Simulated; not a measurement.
An ordered 6-atom cell of Al₂GaN₃ on the zincblende lattice (Imm2) at its r2SCAN geometry, run in a plane-wave code at 3 levels of theory. All values are calculated for a non-magnetic cell, which may be hypothetical.

The r2SCAN input:
```yaml
crystal:
  lattice:
    - [-1.5604687116, 4.680593674, 2.2043680929]
    - [1.5604687116, -4.680593674, 2.2043680929]
    - [1.5604687116, 4.680593674, -2.2043680929]
  atoms:
    - { symbol: Al, position: [0.6672832184, 0.9997249199, 0.6675582985] }
    - { symbol: "N", position: [0.4273046842, 0.2565273239, 0.1707773604] }
    - { symbol: Al, position: [0.3321666214, -0.0002750801, 0.3324417015] }
    - { symbol: "N", position: [0.0857499635, 0.2565273239, 0.8292226396] }
    - { symbol: Ga, position: [0.0003515087, 0.0003515087, 0.0] }
    - { symbol: "N", position: [0.7371440038, 0.2371440038, 0.5] }
kpoints:
  mp_grid: { grid: [10, 10, 10] }
  band_path:
    path:
      - [0.0, 0.0, 0.0]
      - [0.5, -0.5, 0.5]
      - [0.277787422, -0.277787422, 0.722212578]
      - [-0.277787422, 0.277787422, 0.277787422]
      - [0.3054506139, 0.3054506139, -0.3054506139]
      - [0.6945493861, -0.3054506139, 0.3054506139]
      - [0.0, 0.5, 0.0]
      - [0.25, 0.25, 0.25]
      - [0.5, 0.0, 0.0]
    npoints: 1
hamiltonian:
  xc: r2scan
scf:
  occupations: { method: fixed }
  n_extra_bands: 5
output:
  forces: true
  stress: true
  eigenvalues: true
```

Main results, then, where recorded, the levels near the gap in eV from the Fermi energy (columns number the bands from 0), one row a point of the path (Γ, X, F₀, Σ₀, Λ₀, G₀, R, W, S):
```
Crystal: 6 atoms, lattice volume = 64.402 Å³
Symmetry: 4 space group operations
Space group: Imm2 (ITA 44)
```
```
Basis set: ecut = 500 eV, 1593 PW (Γ), FFT grids on a1+a2, a2+a3, a3
k-points: 171 of 1000 (time reversal used)
SCF 1 converged in 8 iterations: F = -6033.250706 eV  dr2 = 1.62e-8
Free energy (F): -6033.250706 eV
Fermi energy:    7.706481 eV
--- Forces (eV/Å), atoms counted from 1 ---
  atom   1  Al      0.00000      0.00017      0.00021
  atom   2  N       0.00000      0.00000      0.00052
  atom   3  Al      0.00000    -0.00017      0.00021
  atom   4  N       0.00000     0.00000      0.00052
  atom   5  Ga      0.00000      0.00000    -0.00015
  atom   6  N       0.00000      0.00000    -0.00132
--- Stress (GPa, compression-positive) ---
        0.002497       0.000000       0.000000
        0.000000      -0.004489       0.000000
        0.000000       0.000000      -0.002450
  P = ⅓ Tr σ = -0.0015 GPa (-0.015 kbar)
```
```tsv
band_13	band_14	band_15	band_16	band_17	band_18	band_19
-1.389	-0.090	-0.046	0.000	3.819	6.456	6.838
-1.500	-1.407	-0.495	-0.046	3.935	6.340	7.047
-2.074	-2.033	-1.962	-0.980	4.674	4.889	7.665
-2.074	-2.033	-1.962	-0.980	4.674	4.889	7.665
-0.833	-0.665	-0.464	-0.393	5.604	6.310	7.354
-0.833	-0.665	-0.464	-0.393	5.604	6.310	7.354
-2.017	-1.921	-0.689	-0.666	6.777	7.141	7.158
-1.809	-1.603	-1.106	-0.868	6.727	7.342	8.402
-1.075	-1.065	-0.641	-0.528	6.329	6.750	7.349
```

r2SCAN gives a direct gap of 3.82 eV at Γ.

**Question.** Another run on the same cell gave
```
Basis set: ecut = 420 eV, 1237 PW (Γ), FFT grids on a1+a2, a2+a3, a3
k-points: 46 of 216 (time reversal used)
SCF 1 stopped early in 2 iterations: F = -6016.289194 eV  dr2 = 6.07e-4
SCF 2 stopped early in 6 iterations: F = -6017.713578 eV  dr2 = 2.93e-6
hybrid outer 1: dexx = +1.482e-2 eV, tail = 3.76e-5 eV
SCF 3 converged in 4 iterations: F = -6017.713287 eV  dr2 = 1.60e-9
hybrid outer 2: dexx = +5.810e-7 eV, tail = 1.86e-8 eV, Δε = 1.85e-3 eV, ΔF = 5.63e-4 eV/Å
Free energy (F): -6017.713287 eV
Fermi energy:    7.080617 eV
--- Forces (eV/Å), atoms counted from 1 ---
  atom   1  Al      0.00000      0.00320      0.01173
  atom   2  N       0.00000    -0.01267    -0.01053
  atom   3  Al      0.00000    -0.00320      0.01173
  atom   4  N       0.00000      0.01267    -0.01053
  atom   5  Ga      0.00000      0.00000    -0.01911
  atom   6  N       0.00000      0.00000      0.01671
--- Stress (GPa, compression-positive) ---
       -0.400234       0.000000       0.000000
        0.000000      -0.447110       0.000000
        0.000000       0.000000      -0.456814
  P = ⅓ Tr σ = -0.4347 GPa (-4.347 kbar)
```
```tsv
band_13	band_14	band_15	band_16	band_17	band_18	band_19
-1.455	-0.095	-0.053	0.000	4.589	7.137	7.574
-1.575	-1.493	-0.533	-0.041	4.565	7.274	7.827
-2.195	-2.156	-2.044	-1.028	5.343	5.549	8.507
-2.195	-2.156	-2.044	-1.028	5.343	5.549	8.507
-0.895	-0.704	-0.482	-0.408	6.324	7.197	8.095
-0.895	-0.704	-0.482	-0.408	6.324	7.197	8.095
-2.122	-2.043	-0.727	-0.709	7.614	7.872	7.912
-1.930	-1.687	-1.169	-0.923	7.462	8.261	9.187
-1.142	-1.135	-0.669	-0.551	7.226	7.515	8.078
```
Which level of theory and mesh gave it?

**Answer.** It is HSE06, judged by the exchange loop and the size of the gap (a near hybrid could fit too), on 6×6×6; the blocks that differ from the first input, but for the band path:
```yaml
kpoints:
  mp_grid: { grid: [6, 6, 6] }
hamiltonian:
  xc: hse06
```
HSE06 gives an indirect gap of 4.51 eV, from Γ to T; the least direct gap is 4.59 eV at Γ. The mean stress, -0.4 GPa, is small, and the program warns that its thresholds are loose for a hybrid's stress.

**Question.** In the first input these blocks are replaced (the band path and keys that only write files left aside):
```yaml
kpoints:
  mp_grid: { grid: [6, 6, 6] }
hamiltonian:
  xc: pbe0
```
What comes out?

**Answer.**
```
Basis set: ecut = 420 eV, 1237 PW (Γ), FFT grids on a1+a2, a2+a3, a3
k-points: 46 of 216 (time reversal used)
SCF 1 stopped early in 2 iterations: F = -6016.289794 eV  dr2 = 6.06e-4
SCF 2 stopped early in 6 iterations: F = -6018.287455 eV  dr2 = 3.28e-6
hybrid outer 1: dexx = +1.966e-2 eV, tail = 4.63e-5 eV
SCF 3 converged in 6 iterations: F = -6018.287200 eV  dr2 = 1.40e-9
hybrid outer 2: dexx = +7.922e-7 eV, tail = 2.23e-8 eV, Δε = 3.77e-3 eV, ΔF = 9.43e-4 eV/Å
Free energy (F): -6018.287200 eV
Fermi energy:    6.700989 eV
--- Forces (eV/Å), atoms counted from 1 ---
  atom   1  Al      0.00000      0.00285      0.01212
  atom   2  N       0.00000    -0.01496    -0.01240
  atom   3  Al      0.00000    -0.00285      0.01212
  atom   4  N       0.00000      0.01496    -0.01240
  atom   5  Ga      0.00000      0.00000    -0.01976
  atom   6  N       0.00000      0.00000      0.02031
--- Stress (GPa, compression-positive) ---
       -0.504244       0.000000       0.000000
        0.000000      -0.555158       0.000000
        0.000000       0.000000      -0.563949
  P = ⅓ Tr σ = -0.5411 GPa (-5.411 kbar)
```
```tsv
band_13	band_14	band_15	band_16	band_17	band_18	band_19
-1.469	-0.095	-0.053	0.000	5.302	7.887	8.324
-1.592	-1.511	-0.544	-0.045	5.296	8.030	8.581
-2.210	-2.173	-2.056	-1.039	6.080	6.287	9.257
-2.210	-2.173	-2.056	-1.039	6.080	6.287	9.257
-0.908	-0.714	-0.489	-0.414	7.068	7.940	8.846
-0.908	-0.714	-0.489	-0.414	7.068	7.940	8.846
-2.143	-2.064	-0.736	-0.718	8.357	8.628	8.671
-1.952	-1.704	-1.182	-0.933	8.220	9.012	9.948
-1.156	-1.150	-0.677	-0.558	7.975	8.267	8.828
```
The PBE0 gap is indirect, 5.24 eV (Γ to T), below the direct gap of 5.30 eV at Γ. With the atoms held, the mean pressure is -0.5 GPa (compression positive). The stress of a hybrid is loosely converged here.

The hybrids run on coarser meshes, which limits their stresses and small splittings of levels.

Totals of different functionals can't be compared.

Wall time of the runs with 6 atoms in the input: PBE band structure, 8.3 s; r2SCAN single point, 15 s; PBE relaxation, 49 s; r2SCAN relaxation, 66 s; PBE0 single point, 95 s; HSE06 single point, 1.7 min. They ran on 4 threads of Arm Neoverse V2. Launch command: `dft run input.yaml --threads 4 --pin off --max-ram 6451MiB --backend cpu --events-out ev --progress --plain --runs-dir out`. Each time covers all that its run computed. The hosts were shared, and the program was a development build.
